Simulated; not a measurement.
Computed with DFT PBE, scalar-relativistic, plane waves, PAW. Settings: cutoff 420 eV, Γ-centred meshes spaced at most about 0.3 Å⁻¹, and about 0.25 Å⁻¹ or finer for metals (2π included), Gaussian smearing. Collinear spin in cells that started with moments and kept them past the coarse steps, no spin elsewhere.

Temperature and zero-point effects are left out.

Two relaxed structures of CaCoB₂:

1. (site moments Co -0.8 μB)

```cif
data_structure
_symmetry_space_group_name_H-M 'P4/mmm'
_symmetry_Int_Tables_number 123
_cell_length_a 2.8261
_cell_length_b 2.8261
_cell_length_c 5.7384
_cell_angle_alpha 90.000
_cell_angle_beta 90.000
_cell_angle_gamma 90.000
_cell_volume 45.83
loop_
_atom_site_label
_atom_site_type_symbol
_atom_site_symmetry_multiplicity
_atom_site_Wyckoff_symbol
_atom_site_fract_x
_atom_site_fract_y
_atom_site_fract_z
_atom_site_occupancy
Ca1 Ca 1 b 0.00000 0.00000 0.50000 1
Co1 Co 1 a 0.00000 0.00000 0.00000 1
B1 B 2 h 0.50000 0.50000 0.15353 1
```

2. (no spin)

```cif
data_structure
_symmetry_space_group_name_H-M 'P-6m2'
_symmetry_Int_Tables_number 187
_cell_length_a 3.3227
_cell_length_b 3.3227
_cell_length_c 5.3782
_cell_angle_alpha 90.000
_cell_angle_beta 90.000
_cell_angle_gamma 120.000
_cell_volume 51.42
loop_
_atom_site_label
_atom_site_type_symbol
_atom_site_symmetry_multiplicity
_atom_site_Wyckoff_symbol
_atom_site_fract_x
_atom_site_fract_y
_atom_site_fract_z
_atom_site_occupancy
Ca1 Ca 1 e 0.66667 0.33333 0.00000 1
Co1 Co 1 b 0.00000 0.00000 0.50000 1
B1 B 2 h 0.33333 0.66667 0.34609 1
```

Question: Which form is favoured at zero pressure, and by what margin per atom?

Answer: Cell 2 is lower, by 155 meV/atom. Cell 1 has space group P4/mmm (No. 123), 11.5 Å³/atom and no gap on its mesh; cell 2 has space group P-6m2 (No. 187), 12.9 Å³/atom and no gap. Counting B atoms around Ca and Co (those within 1.25 times the shortest such distance or 1.15 times the sum of covalent radii, 1.27 where that leaves under three), cell 1 has Ca 8, Co 8 and cell 2 has Ca 6, Co 6. Cell 1 and cell 2 both hold B–B pairs. Their magnetic states differ too. The lower one is the more open, so pressure narrows the difference. Even the lower one lies +0.08 eV/atom against the reference forms of the elements (uncorrected), so neither is stable at this level. Both come from invented guesses. A third cell relaxed alike, in P6/mmm, lies 12 meV/atom below the lower of the two.

The magnetic state reached may not be the lowest. Trial moments died out on the coarse mesh in P-6m2; another magnetic start might hold. With atoms moved at random, P-6m2 came back. Other cells relaxed within their symmetry can be saddle points. Some types were kept out of the candidates beforehand, so the set may lack a known form.

Wall times with 4 atoms in the input, where recorded: PBE single point, 10 s; PBE cell relaxation (3 runs), 78 s to 4.3 min each. They ran on one thread of Intel Xeon Platinum 8259CL (Skylake/Cascade Lake). Launch command: `dft run input.yaml --threads 1 --pin off --max-ram 2560MiB --backend cpu --events-out ev --progress --plain --runs-dir out`. This isn't a like-for-like benchmark. The hosts were shared, and the program was a development build.
